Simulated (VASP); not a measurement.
# SnTe (Fm-3m) in VASP: a series of runs

Runs on SnTe. Level: PBEsol. Tasks: relaxation of the atoms.

Program: VASP 6.6.1. These are calculated values, not measurements. Logs are shortened: lines on timing, memory, paths and dates and some standing lists are left out, and cuts for length are marked.

**Measured values to compare with.**

From a printed reference work, textbook, for a bulk crystal of SnTe at 300 K: band gap 0.18 eV (direct).

The results are compared with them further down.

## Step 1: The cell of the first run

Symmetry: Fm-3m, No. 225, cubic system. The conventional cell has a = 6.259 Å, b = 6.259 Å, c = 6.259 Å, α = 90.00°, β = 90.00°, γ = 90.00°. Within 4.1 Å of Sn (site symmetry m-3m) lie 6 Te at 3.13 Å. Te (site symmetry m-3m) has 6 Sn at 3.13 Å within 4.1 Å.

## Step 2: Relaxation of the atoms, PBEsol

INCAR reads:

```
SYSTEM = SnTe
PREC = Accurate
ENCUT = 450
EDIFF = 1E-7
ISMEAR = -1
SIGMA = 0.02
LREAL = .False.
LASPH = .True.
NELM = 120
ALGO = Normal
ISIF = 2
LWAVE = .False.
LCHARG = .False.
GGA = PS
IBRION = 2
NSW = 80
EDIFFG = -0.015
GGA_COMPAT = .False.
NELMIN = 4
```

KPOINTS reads:

```
regular mesh
0
Gamma
  8 8 8
  0 0 0
```

POSCAR reads:

```
SnTe
1.0
    0.0000000000      3.1297027185      3.1297027185
    3.1297027185      0.0000000000      3.1297027185
    3.1297027185      3.1297027185      0.0000000000
Sn Te
1 1
Direct
    0.0000000000      0.0000000000      0.0000000000
    0.5000000000      0.5000000000      0.5000000000
```

Potentials or basis: VASP PAW PBE potentials, release 64 (Sn_d, Te).

On the command line:

```bash
> cat potpaw_PBE.64/Sn_d/POTCAR potpaw_PBE.64/Te/POTCAR > POTCAR
> mpirun -np 1 vasp_std > vasp.out
```

OUTCAR:

```text
SYSTEM = SnTe
   PREC = Accurate
   ENCUT = 450
   EDIFF = 1E-7
   ISMEAR = -1
   LREAL = .False.
   LASPH = .True.
   NELM = 120
   ISIF = 2
   GGA = PS
   IBRION = 2
   NSW = 80
   EDIFFG = -0.015
   NELMIN = 4

 ion  position               nearest neighbor table
   1  0.000  0.000  0.000-   2 3.13   2 3.13   2 3.13   2 3.13   2 3.13   2 3.13
   2  0.500  0.500  0.500-   1 3.13   1 3.13   1 3.13   1 3.13   1 3.13   1 3.13

  LATTYP: Found a face centered cubic cell.
 ALAT       =     6.2594054370

  Lattice vectors:

 A1 = (   0.0000000000,   3.1297027185,   3.1297027185)
 A2 = (   3.1297027185,   0.0000000000,   3.1297027185)
 A3 = (   3.1297027185,   3.1297027185,   0.0000000000)

Analysis of symmetry for initial positions (statically):
=====================================================================
 Subroutine PRICEL returns:
 Original cell was already a primitive cell.

 Routine SETGRP: Setting up the symmetry group for a
 face centered cubic supercell.

 Subroutine GETGRP returns: Found 48 space group operations
 (whereof 48 operations were pure point group operations)
 out of a pool of 48 trial point group operations.

The static configuration has the point symmetry O_h .

Analysis of symmetry for dynamics (positions and initial velocities):
=====================================================================
 Subroutine PRICEL returns:
 Original cell was already a primitive cell.

 Routine SETGRP: Setting up the symmetry group for a
 face centered cubic supercell.

 Subroutine GETGRP returns: Found 48 space group operations
 (whereof 48 operations were pure point group operations)
 out of a pool of 48 trial point group operations.

The dynamic configuration has the point symmetry O_h .

 Subroutine INISYM returns: Found 48 space group operations
 (whereof 48 operations are pure point group operations),
 and found     1 'primitive' translations

----------------------------------------------------------------------------------------

                                     Primitive cell

  volume of cell :      61.3111

  direct lattice vectors                    reciprocal lattice vectors
     0.000000000  3.129702718  3.129702718    -0.159759583  0.159759583  0.159759583
     3.129702718  0.000000000  3.129702718     0.159759583 -0.159759583  0.159759583
     3.129702718  3.129702718  0.000000000     0.159759583  0.159759583 -0.159759583

  length of vectors
     4.426068031  4.426068031  4.426068031     0.276711714  0.276711714  0.276711714

  position of ions in fractional coordinates (direct lattice)
     0.000000000  0.000000000  0.000000000
     0.500000000  0.500000000  0.500000000

  ion indices of the primitive-cell ions
   primitive index   ion index
                 1           1
                 2           2

----------------------------------------------------------------------------------------

 KPOINTS: regular mesh

Automatic generation of k-mesh.
 Grid dimensions read from file:
 generate k-points for:    8    8    8

 Generating k-lattice:

  Cartesian coordinates                     Fractional coordinates (reciprocal lattice)
    -0.019969948  0.019969948  0.019969948     0.125000000  0.000000000  0.000000000
     0.019969948 -0.019969948  0.019969948     0.000000000  0.125000000  0.000000000
     0.019969948  0.019969948 -0.019969948     0.000000000  0.000000000  0.125000000

  Length of vectors
     0.034588964  0.034588964  0.034588964

  Shift w.r.t. Gamma in fractional coordinates (k-lattice)
     0.000000000  0.000000000  0.000000000

 Subroutine IBZKPT returns following result:
 ===========================================

 Found     29 irreducible k-points:

 Following reciprocal coordinates:
            Coordinates               Weight
  0.000000  0.000000  0.000000      1.000000
  0.125000  0.000000  0.000000      8.000000
  0.250000  0.000000  0.000000      8.000000
  0.375000  0.000000  0.000000      8.000000
  0.500000  0.000000  0.000000      4.000000
  0.125000  0.125000  0.000000      6.000000
[... 16 lines left out ...]
  0.500000  0.250000  0.125000     48.000000
 -0.375000  0.250000  0.125000     24.000000
 [... further k-points ...]
   k-points           NKPTS =     29   k-points in BZ     NKDIM =     29   number of bands    NBANDS=     14
   number of dos      NEDOS =    301   number of ions     NIONS =      2
   total plane-waves  NPLWV =  32768
   dimension x,y,z NGX =    32 NGY =   32 NGZ =   32
   dimension x,y,z NGXF=    64 NGYF=   64 NGZF=   64
   ions per type =               1   1
   NGX,Y,Z   is equivalent  to a cutoff of  12.02, 12.02, 12.02 a.u.
   NGXF,Y,Z  is equivalent  to a cutoff of  24.04, 24.04, 24.04 a.u.
 SYSTEM =  SnTe
   PREC   = accura    normal or accurate (medium, high low for compatibility)
   ISTART =      0    job   : 0-new  1-cont  2-samecut
   ICHARG =      2    charge: 1-file 2-atom 10-const
   ISPIN  =      1    spin polarized calculation?
   LNONCOLLINEAR =      F non collinear calculations
   LSORBIT =      F    spin-orbit coupling
   LASPH  =      T    aspherical Exc in radial PAW
   ENCUT  =  450.0 eV  33.07 Ry    5.75 a.u.   7.66  7.66  7.66*2*pi/ulx,y,z
   NELM   =    120;   NELMIN=  4; NELMDL= -5     # of ELM steps
   EDIFF  = 0.1E-06   stopping-criterion for ELM
   LREAL  =      F    real-space projection
   EDIFFG = -.1E-01   stopping-criterion for IOM
   NSW    =     80    number of steps for IOM
   IBRION =      2    ionic relax: 0-MD 1-quasi-New 2-CG
   NFREE  =      1    steps in history (QN), initial steepest desc. (CG)
   ISIF   =      2    stress and relaxation
   ISYM   =      2    0-nonsym 1-usesym 2-fastsym
   POTIM  = 0.5000    time-step for ionic-motion
   TEBEG  =    0.0;   TEEND  =   0.0 temperature during run
   PSTRESS=    0.0 pullay stress
   NELECT =      20.0000    total number of electrons
   NUPDOWN=      -1.0000    fix difference up-down
   EMIN   =  10.00;   EMAX   =-10.00  energy-range for DOS
   EFERMI =   0.00;   METHOD = LEGACY
   ISMEAR =    -1;   SIGMA  =   0.02  broadening in eV -4-tet -1-fermi 0-gaus
   EFERMI_NEDOS =   21; number of points for ismear=-14 and -15
   IALGO  =     38    algorithm
   IMIX   =      4    mixing-type and parameters
     AMIX     =   0.40;   BMIX     =  1.00
     AMIX_MAG =   1.60;   BMIX_MAG =  1.00
  volume/ion in A,a.u.               =      30.66       206.87
  Fermi-wavevector in a.u.,A,eV,Ry     =   1.126951  2.129629 17.279655  1.270019
  Thomas-Fermi vector in A             =   2.263635
   LORBIT       =      0    0 simple, 1 ext, 2 COOP (PROOUT), +10 PAW based schemes
   GGA     = PS    functional components
   LHFCALC =     F    Hartree Fock is set to
   AEXX    =    0.0000 exact exchange contribution
   IVDW    =     0    specifies the selected vdW correction
   LEPSILON=     F    determine dielectric tensor
   LRPA    =     F    only Hartree local field effects (RPA)
 conjugate gradient relaxation of ions
 non-spin polarized calculation
  energy-cutoff  :      450.00
  volume of cell :       61.31
 maximum number of plane-waves:      1363
   NGX = 15   NGY = 15   NGZ = 15

 number of electron      20.0000010 magnetization

 Free energy of the ion-electron system (eV)
  ---------------------------------------------------
  ext. energy  EPLUGINS =         0.00000000
  ---------------------------------------------------
  free energy    TOTEN  =        -8.33585846 eV

  energy without entropy =       -8.33583481  energy(sigma->0) =       -8.33584664

 E-fermi :   7.0961     XC(G=0):  -9.7438

 val. band max:        6.9946645648   @ k =   0.5000   0.0000   0.0000
 cond. band min:       7.1976102216   @ k =   0.5000   0.0000   0.0000
 fundamental gap:      0.2029456567
 Fermi energy:         7.0961363872

 k-point     1 :       0.0000    0.0000    0.0000
  band No.  band energies     occupation
      1     -14.7385      2.00000
      2     -14.7385      2.00000
      3     -14.7303      2.00000
      4     -14.7303      2.00000
      5     -14.7303      2.00000
      6      -5.9124      2.00000
      7       2.4276      2.00000
      8       4.8721      2.00000
      9       4.8721      2.00000
     10       4.8721      2.00000
     11      10.4335      0.00000
     12      10.4335      0.00000
     13      10.4335      0.00000
     14      11.7387      0.00000

 k-point     2 :       0.1250    0.0000    0.0000
  band No.  band energies     occupation
      1     -14.7392      2.00000
      2     -14.7392      2.00000
      3     -14.7300      2.00000
      4     -14.7293      2.00000
      5     -14.7293      2.00000
      6      -5.7764      2.00000
      7       1.6682      2.00000
      8       4.8947      2.00000
      9       4.8947      2.00000
     10       5.4055      2.00000
     11       9.7320      0.00000
     12       9.7320      0.00000
     13       9.7609      0.00000
     14      11.6585      0.00000

 k-point     3 :       0.2500    0.0000    0.0000
  band No.  band energies     occupation
      1     -14.7412      2.00000
      2     -14.7412      2.00000
      3     -14.7294      2.00000
      4     -14.7267      2.00000
      5     -14.7267      2.00000
      6      -5.3920      2.00000
      7       0.3283      2.00000
      8       4.9782      2.00000
      9       4.9782      2.00000
     10       6.1129      2.00000
     11       8.6069      0.00000
     12       8.6069      0.00000
     13       8.6804      0.00000
     14      12.0917      0.00000
[... 324 lines left out ...]
 k-point    23 :       0.5000    0.2500    0.1250
  band No.  band energies     occupation
      1     -14.7479      2.00000
      2     -14.7403      2.00000
      3     -14.7288      2.00000
      4     -14.7238      2.00000
      5     -14.7221      2.00000
      6      -4.6227      2.00000
      7      -0.6528      2.00000
      8       3.1667      2.00000
      9       3.9985      2.00000
     10       5.8278      2.00000
     11       7.9531      0.00000
     12       9.6263      0.00000
     13      10.7866      0.00000
     14      11.8860      0.00000

 k-point    24 :      -0.3750    0.2500    0.1250
  band No.  band energies     occupation
      1     -14.7482      2.00000
      2     -14.7413      2.00000
      3     -14.7271      2.00000
      4     -14.7247      2.00000
      5     -14.7211      2.00000
      6      -4.3775      2.00000
      7      -1.0247      2.00000
      8       3.1779      2.00000
      9       3.5803      2.00000
     10       6.1180      2.00000
     11       7.5184      0.00000
     12      10.0023      0.00000
     13      10.7044      0.00000
     14      13.0090      0.00000

 [... further k-points ...]
[... 5 lines left out ...]
  --------------------------------------------------------------------------------------
  -------------------------------------------------------------------------------------
  Total        0.2767912      0.2767912      0.2767912      0.0000000      0.0000000      0.0000000
  in kB        7.2330845      7.2330845      7.2330845      0.0000000      0.0000000      0.0000000
  external PRESSURE =       7.2330845 kB  Pullay stress =       0.0000000 kB

 VOLUME and BASIS-vectors are now :
 -----------------------------------------------------------------------------
  energy-cutoff  :      450.00
  volume of cell :       61.31
      direct lattice vectors                 reciprocal lattice vectors
     0.000000000  3.129702718  3.129702718    -0.159759583  0.159759583  0.159759583
     3.129702718  0.000000000  3.129702718     0.159759583 -0.159759583  0.159759583
     3.129702718  3.129702718  0.000000000     0.159759583  0.159759583 -0.159759583

 POSITION                                       TOTAL-FORCE (eV/Angst)
 -----------------------------------------------------------------------------------
      0.00000      0.00000      0.00000         0.000000      0.000000      0.000000
      3.12970      3.12970      3.12970         0.000000     -0.000000     -0.000000
 -----------------------------------------------------------------------------------
    total drift:                                0.000000     -0.000000     -0.000000

  FREE ENERGIE OF THE ION-ELECTRON SYSTEM (eV)
  ---------------------------------------------------
  free  energy   TOTEN  =        -8.3358584556 eV

  energy  without entropy=       -8.3358348146  energy(sigma->0) =       -8.33584664

 reached required accuracy - stopping structural energy minimisation
```

Wall time 19 s (1 thread of Intel Xeon (Emerald Rapids), shared host); peak memory 0.18 GiB.

What came out:

| Property | Result |
| --- | --- |
| Free energy | -8.3359 eV |
| Pressure after relaxing | 0.7 GPa |
| Band gap on the k mesh | 0.20 eV |

Final structure:
```cif
data_structure
_symmetry_space_group_name_H-M 'P 1'
_symmetry_Int_Tables_number 1
_cell_length_a 4.4261
_cell_length_b 4.4261
_cell_length_c 4.4261
_cell_angle_alpha 60.000
_cell_angle_beta 60.000
_cell_angle_gamma 60.000
_cell_volume 61.31
loop_
_atom_site_label
_atom_site_type_symbol
_atom_site_fract_x
_atom_site_fract_y
_atom_site_fract_z
_atom_site_occupancy
Sn1 Sn 0.00000 0.00000 0.00000 1
Te1 Te 0.50000 0.50000 0.50000 1
```

Caveat: the relaxation stopped at its first step, so nothing moved; semilocal functionals underestimate gaps, and a narrow one can read as zero; the PAW data sets were made with another functional, which shifts forces and pressure a little; spin-orbit coupling is left out, which moves the levels of the heavy elements.

## Step 3: Relaxation of the atoms, PBEsol

This run uses another cell than the first one, of 31.28 Å³/atom.

Changes to INCAR since step 2:

```diff
@@ -16,3 +16,3 @@
 NSW = 80
-EDIFFG = -0.015
+EDIFFG = -0.01
 GGA_COMPAT = .False.
```

KPOINTS reads:

```
Automatic mesh
0
Gamma
  8 8 8
  0 0 0
```

POSCAR reads:

```
SnTe
1.0
    0.0000000000      3.1508500000      3.1508500000
    3.1508500000      0.0000000000      3.1508500000
    3.1508500000      3.1508500000      0.0000000000
Sn Te
1 1
Direct
    0.0000000000      0.0000000000      0.0000000000
    0.5000000000      0.5000000000      0.5000000000
```

Potentials or basis: VASP PAW PBE potentials, release 64 (Sn_d, Te).

On the command line:

```bash
> cat potpaw_PBE.64/Sn_d/POTCAR potpaw_PBE.64/Te/POTCAR > POTCAR
> mpirun -np 1 vasp_std > vasp.out
```

Run time: 18 s. Hardware: 1 thread of Intel Xeon 8481C, shared host; peak memory 0.18 GiB.

It converged, with:

| Item | Value |
| --- | --- |
| Free energy | -8.3376 eV |
| Pressure after relaxing | -0.3 GPa |
| Band gap on the k mesh | 0.14 eV |

Final structure:
```
Sn Te
1.0
     0.00000    3.15085    3.15085
     3.15085    0.00000    3.15085
     3.15085    3.15085    0.00000
Sn Te
1 1
Cartesian
  0.0000 0.0000 0.0000
  3.1509 3.1509 3.1509
```

Levels at points of the mesh, in eV from the valence-band top:
| k point | band 6 | band 7 | band 8 | band 9 | band 10 | band 11 | band 12 | band 13 | band 14 |
| --- | --- | --- | --- | --- | --- | --- | --- | --- | --- |
| (0.00, 0.00, 0.00) | -12.77 | -4.66 | -2.08 | -2.08 | -2.08 | 3.38 | 3.38 | 3.38 | 4.77 |
| (0.50, 0.00, 0.00) | -11.48 | -8.31 | -1.74 | -1.74 | 0.00 | 0.14 | 0.40 | 0.40 | 7.74 |
| (0.50, 0.50, 0.00) | -11.18 | -6.44 | -5.55 | -3.70 | -3.70 | 2.15 | 4.96 | 4.96 | 6.42 |

Caveat: the relaxation stopped at its first step, so nothing moved; semilocal functionals underestimate gaps, and a narrow one can read as zero; the PAW data sets were made with another functional, which shifts forces and pressure a little; spin-orbit coupling is left out, which moves the levels of the heavy elements.

## Step 4: How close it comes

Step 3. A measured gap of SnTe is 0.18 eV (direct; 300 K; a printed reference work, textbook); the calculated 0.14 eV misses it by -0.04 eV. Spin-orbit coupling on Sn, Te is left out. The value is that of PBEsol on a finite k mesh, which can miss the band edges, without temperature or zero-point motion. Semilocal functionals fall short of measured gaps as a rule.
